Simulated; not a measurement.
All numbers below come from an electronic-structure code, DFT PBE, scalar-relativistic, plane waves, PAW. Settings: cutoff 420 eV, Γ-centred meshes spaced at most about 0.3 Å⁻¹, and about 0.25 Å⁻¹ or finer for metals (2π included), Gaussian smearing. No spin polarisation.

Temperature and zero-point effects are left out.

Two relaxed structures of Nb3WC4:

1.

```
CELL_PARAMETERS angstrom
3.15394 0.00000 0.00000
0.00000 3.15394 0.00000
0.00000 0.00000 8.89485
ATOMIC_POSITIONS crystal
Nb 0.00000 0.00000 0.50000
Nb 0.50000 0.50000 0.75126
Nb 0.50000 0.50000 0.24874
W 0.00000 0.00000 0.00000
C 0.00000 0.00000 0.75291
C 0.00000 0.00000 0.24710
C 0.50000 0.50000 0.50000
C 0.50000 0.50000 0.00000
```

2.

```
CELL_PARAMETERS angstrom
-2.22629 2.22629 4.45726
2.22629 -2.22629 4.45726
2.22629 2.22629 -4.45726
ATOMIC_POSITIONS crystal
Nb 0.75000 0.25000 0.50000
Nb 0.50000 0.50000 0.00000
Nb 0.25000 0.75000 0.50000
W 0.00000 0.00000 0.00000
C 0.50000 0.00000 0.50000
C 0.75205 0.75205 0.00000
C 0.24795 0.24795 0.00000
C 0.00000 0.50000 0.50000
```

Problem. Which arrangement of the elements on these sites is preferred, and by what margin?

Solution. Cell 2 is lower, by 7 meV/atom. The two share one framework of sites and differ in which element sits where. Cell 1 has Nb and W ordered on rock salt sites, space group P4/mmm (No. 123), 11.1 Å³/atom and no gap on its mesh; cell 2 has Nb and W ordered on rock salt sites, space group I4/mmm (No. 139), 11.0 Å³/atom and no gap. Counting C atoms around Nb and W (those within 1.25 times the shortest such distance or 1.15 times the sum of covalent radii, 1.27 where that leaves under three), cell 1 and cell 2 both have Nb 6, W 6. In cell 1, Nb on a site of symmetry 4/mmm has 6 C at 2.23–2.25 Å; W has 6 C at 2.20–2.23 Å, 8 Nb at 3.14 Å and 4 W at 3.15 Å; around C on a site of symmetry 4mm lie 1 W at 2.20 Å and 5 Nb at 2.23–2.25 Å; 3 more sites not described. In cell 2, Nb on a site of symmetry -4m2 is surrounded by 6 C at 2.23 Å, 8 Nb at 3.15 Å and 4 W at 3.15 Å; W is surrounded by 6 C at 2.21–2.23 Å and 12 Nb at 3.15 Å; C on a site of symmetry mmm is surrounded by 2 W at 2.23 Å and 4 Nb at 2.23 Å; 2 more sites not described. Both come from invented guesses. The lowest form computed isn't among them: it has space group P6_3/mmc (No. 194), 11.0 Å³/atom and lies 22 meV/atom below the best shown.

For metals, differences of a few meV/atom aren't resolved. These runs have no spin–orbit coupling, which can matter for W. Cells relaxed within their symmetry can be saddle points.
